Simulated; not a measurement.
# Zr$_{2}$Au, settings compared

The command:

```bash
dft run input.yaml --threads 1 --pin off --max-ram 2560MiB --backend cpu --events-out ev --progress --plain --runs-dir out
```

Input:

```yaml
crystal:
  lattice:
    - [0.0, 3.232068, 0.0]
    - [3.232068, 0.0, 0.0]
    - [1.616034, 1.616034, -5.975353]
  atoms:
    - { symbol: Zr, position: [0.33, 0.33, 0.34] }
    - { symbol: Zr, position: [0.67, 0.67, 0.66] }
    - { symbol: Au, position: [0.0, 0.0, 0.0] }
  symmetry: { tolerance: 0.0003 }
kpoints:
  mp_grid: { grid: [6, 6, 6], shift: [0, 0, 0] }
magnetization:
  spin_polarized: false
scf:
  occupations: { method: fermi_dirac }
hamiltonian:
  pseudopotentials: { kind: paw }
  xc: pbe
basis:
  ecutwfc: 420
output:
  forces: true
  stress: true
  eigenvalues: true
```

Origin of the cell: a known structure type with other elements, at an estimated volume, so it need not be a known compound.

The smearing width isn't typed, so it takes its default of 0.1 eV.

Output of this run (shortened):

```
Pseudopotentials: kind: paw
Pseudopotential: Zr, paw, valence charge 12, recommended cutoff 420 eV (normal), Zr.paw
Pseudopotential: Au, paw, valence charge 19, recommended cutoff 420 eV (normal), Au.paw
Functional definition: PBE
  exchange = pbe_x(kappa = kappa, mu = beta*pi^2/3)
  correlation = pbe_c(beta = beta)
Crystal: 3 atoms, lattice volume = 62.420 Å³
Basis set: ecut = 420 eV, 1231 PW (Γ), exchange–correlation on 48×48×90 points (8 copies of the dense FFT grid, shifted against one another)
Bands: 26, of which v1, the nominal top of the filled ones, is band 22 counted from 1 (21 counted from 0)
Symmetry: 16 space group operations
Space group: I4/mmm (ITA 139), of the structure as read, at distance tolerance 1.2e-3 Å
k-points: 30 of 216
[… 4 lines left out …]
Initial density: superposition of atomic densities (neutral atoms: chi_scale 0, normalization atom), corrected by the library's trained network
Functional: x = pbe(κ = 0.804, μ = 0.219515), c = pbe(β = 0.066725)
SCF iter   1: F=—  HF=-21518.108946 eV  Δρ=4.88e-3  dr2=2.41e-2
SCF iter   2: F=—  HF=-21518.109554 eV  Δρ=3.07e-3  dr2=1.07e-2
SCF iter   3: F=—  HF=-21518.108918 eV  Δρ=3.69e-4  dr2=6.53e-5
SCF iter   4: F=—  HF=-21518.108929 eV  Δρ=1.48e-4  dr2=1.96e-5
SCF iter   5: F=—  HF=-21518.108927 eV  Δρ=3.97e-5  dr2=1.19e-6
SCF iter   6: F=—  HF=-21518.108927 eV  Δρ=1.01e-5  dr2=1.02e-7
SCF iter   7: F=-21518.108927 eV  HF=-21518.108927 eV  Δρ=2.61e-6  dr2=5.58e-9
SCF 1 converged in 7 iterations: F = -21518.108927 eV  dr2 = 5.58e-9
SCF converged after 7 iterations
Free energy (F): -21518.108927 eV
Harris-Foulkes:  -21518.108927 eV  (|F-HF|=1.11e-9)
Internal energy: -21518.060876 eV  (E = F + TS)
E sigma→0 (E₀):  -21518.084901 eV
Entropy (-TS):   -0.048051 eV (-16.017 meV/atom)
Fermi energy:    16.224167 eV
--- Per-component energies (eV) ---
  E_band       = -443.098638
  E_kinetic    = 1271.931018
  E_local      = -3415.700111  (includes V_loc(G=0)·N_el)
  E_nonlocal   = 231.868540
  E_hartree    = 1324.600274
  E_xc         = -552.935095
  E_vxc        = -659.191337  (∫ρ·V_xc dr)
  E_paw        = -15613.634273  (= ΣΔE_a)
  E_vpaw       = -521.208437  (= ΣTr[D̂ρ^β])
  E_aug_tail   = 0.001474  (compensation charges beyond the density's cutoff)
  E_ewald      = -4764.192702
  E_smearing   = -0.048051  (= −TS)
  Σ components = -21518.108927   (vs F -21518.108927, Δ=0.00e0)
--- Forces (eV/Å), atoms counted from 1 ---
  atom   1  Zr     0.000000     0.000000     1.868568
  atom   2  Zr    -0.000000     0.000000    -1.868568
  atom   3  Au    -0.000000    -0.000000     0.000000
  max |Σ_I F_I| component: 0.0 eV/Å
--- Stress (GPa, compression-positive) ---
        4.224024      -0.000000      -0.000000
       -0.000000       4.224024       0.000000
       -0.000000       0.000000       3.889995
  P = ⅓ Tr σ = 4.1127 GPa (41.127 kbar)
```

The same input was run again with these changes:

1. `scf.occupations.method` fermi_dirac → tetrahedron
2. `scf.mixing.preconditioner` default → resta
3. `scf.mixing.algorithm` default → msr1; `scf.mixing.beta` default → 0.05; `scf.mixing.ndim` default → 16; `basis.xc_grid` default → 2; `accuracy` default → medium
4. `hamiltonian.hubbard` default → { sites: [{ species: Au, l: d, u_eff: 8.0 }], double_counting: fll }

```
 run        end  SCF iterations  P (GPa)  max force component (eV/Å)  gap on mesh (eV)  moment (μB)  ΔE(σ→0) (meV/atom)
base  converged               7     4.11                       1.869              none            –                   0
   1  converged               7     4.17                       1.882              none            –                0.75
   2  converged               7     4.11                       1.869              none            –                0.00
   3  converged               7     4.11                       1.869              none            –                0.00
   4  converged              10     7.47                       1.336              none            –                   –
```

Energies are compared only where functional, datasets, charge and starting cell are the same.

Caveats of the base run: no moments, though an odd count or open d shells may carry them; no spin-orbit coupling, though heavy elements are present; the k mesh is coarse if the cell is a metal.

Run 1: forces and stress under tetrahedra may miss the slope of the energy.

Time of the base run: 2.4 s of wall time on 1 CPU thread(s) of a shared host, from the program's own first density.
